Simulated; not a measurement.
Relaxed sheet of LaBrCl:

```xyz
3
Lattice="4.0395 0.0000 0.0000 -2.0198 3.4983 0.0000 0.0000 0.0000 32.0000" Properties=species:S:1:pos:R:3 pbc="T T F"
La    0.0000    0.0000   16.0712
Cl    0.0000    2.3322   17.8130
Br    0.0000    2.3322   14.1158
```

Computed with DFT PBE+D3(BJ), scalar-relativistic, plane waves, PAW. Plane waves to 420 eV, a k mesh through Γ of 9×9×1 on the computed 3-atom cell and Gaussian smearing (0.02 eV); collinear spin with starting moments 0.4 0.0 0.0 μB. No periodic images along c.

Atoms relax at each strain; gaps are the least on the k mesh and, where one was run, the band path; stress is positive in compression. Unstrained, the thickness is 3.697 Å; its gap was read on the k mesh alone and doesn't compare with the rows, so it is left out.

Task: How does it respond to strain along x (y held)?

Result: 
```json
{"strain (%)": "-2", "ΔE (meV/cell)": "6.3", "σxx (N/m)": "0.73", "σyy (N/m)": "0.19", "gap": "0.56 eV", "thickness (Å)": "3.734"}
{"strain (%)": "+2", "ΔE (meV/cell)": "6.0", "σxx (N/m)": "-0.67", "σyy (N/m)": "-0.19", "gap": "0.67 eV", "thickness (Å)": "3.663"}
{"strain (%)": "+5", "ΔE (meV/cell)": "35.6", "σxx (N/m)": "-1.56", "σyy (N/m)": "-0.48", "gap": "0.68 eV", "thickness (Å)": "3.614"}
```

The state reached may not be the lowest one. Spin-orbit coupling is left out, which matters for the bands of heavy elements. Empty f levels come out too low without a Hubbard U and can form the conduction band's edge or flat bands above it. The sheet is a generated trial structure of the 1H type, which may not exist. Gaps are read on the k points sampled, so a band crossing between them can be missed.

The stresses at ±2 % give C11 = 35 N/m along the strain and C12 = 9 N/m across it. The energy's curvature, (ΔE₊ + ΔE₋)/(ε²·A) with A = 14.13 Å², gives 35 N/m for C11.

Wall-clock times with 3 atoms in the input, where recorded: PBE+D3(BJ) cell relaxation, 12 s; PBE+D3(BJ) relaxation (3 runs), 30 to 48 s each. They ran on 4 threads of Intel Xeon Platinum 8581C (Emerald Rapids). Launch command: `dft run input.yaml --threads 4 --pin off --max-ram 10240MiB --backend cpu --events-out ev --progress --plain --runs-dir out`. Each time covers all that its run computed. The hosts were shared, so the times are rough. The program was a development build.
